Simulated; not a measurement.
HfTe₆Mo, before and after

This trial cell of HfTe₆Mo was written down by chemical analogy (P312, No. 149). Its size is a guess.

start:

Space group P312 (No. 149). a = 6.500 Å, b = 6.500 Å, c = 6.400 Å, α = 90.00°, β = 90.00°, γ = 120.00°
```json
{"atom": "Hf", "site": "1a", "symmetry": "3.2", "x": "0.0000", "y": "0.0000", "z": "0.0000"}
{"atom": "Te", "site": "6l", "symmetry": "1", "x": "0.0000", "y": "0.6670", "z": "0.7500"}
{"atom": "Mo", "site": "1c", "symmetry": "3.2", "x": "0.3333", "y": "0.6667", "z": "0.0000"}
```

Method: DFT PBE, scalar-relativistic, plane waves, PAW. Cutoff 420 eV, Gaussian smearing, Γ-centred meshes. Cell and atoms relax first on a coarse mesh, the cell is then made exact in the group found at 0.06 to 0.08 Å, and last on a converged mesh; the steps can't lower the symmetry of their start. No spin polarisation.

end:

Space group P312 (No. 149). a = 6.694 Å, b = 6.694 Å, c = 6.129 Å, α = 90.00°, β = 90.00°, γ = 120.00°
```tsv
atom	site	symmetry	x	y	z
Hf	1a	3.2	0.0000	0.0000	0.0000
Te	6l	1	0.0122	0.6650	0.7234
Mo	1c	3.2	0.3333	0.6667	0.0000
```

The symmetry stays P312 (No. 149). The volume per atom grows by 1.6 %, from 29.3 to 29.7 Å³. The shortest distance goes from 2.69 Å (Hf–Te) to 2.73 Å (Te–Mo).

For HfTe₆Mo, the volume per atom is 29.73 Å³, the density is 7.26 g/cm³ and the formation energy is −0.16 eV/atom. The gap on the 6×6×6 mesh of the 8-atom cell is 0 eV (a metal).

Energies over the elements count from the elements' standard structures at the same level, with no fitted energy shifts.

The last run used Gaussian smearing of 0.10 eV. Spin–orbit coupling, which can matter for Hf and Te, is left out. The reference form of Te is held partly by dispersion forces, which this level lacks. A structure relaxed within its symmetry needn't be a true minimum. Another cell of the same search, in P3m1, lies 95 meV/atom lower, so this cell isn't the stable form at this level.

Wall times with 8 atoms in the input, where recorded: PBE single point, 72 s; PBE cell relaxation (3 runs), 85 s to 8.8 min each. They ran on one thread of Intel Xeon Platinum 8259CL (Skylake/Cascade Lake). Launch command: `dft run input.yaml --threads 1 --pin off --max-ram 2560MiB --backend cpu --events-out ev --progress --plain --runs-dir out`. This isn't a like-for-like benchmark. The hosts were shared, so the times are rough. The program was a development build.
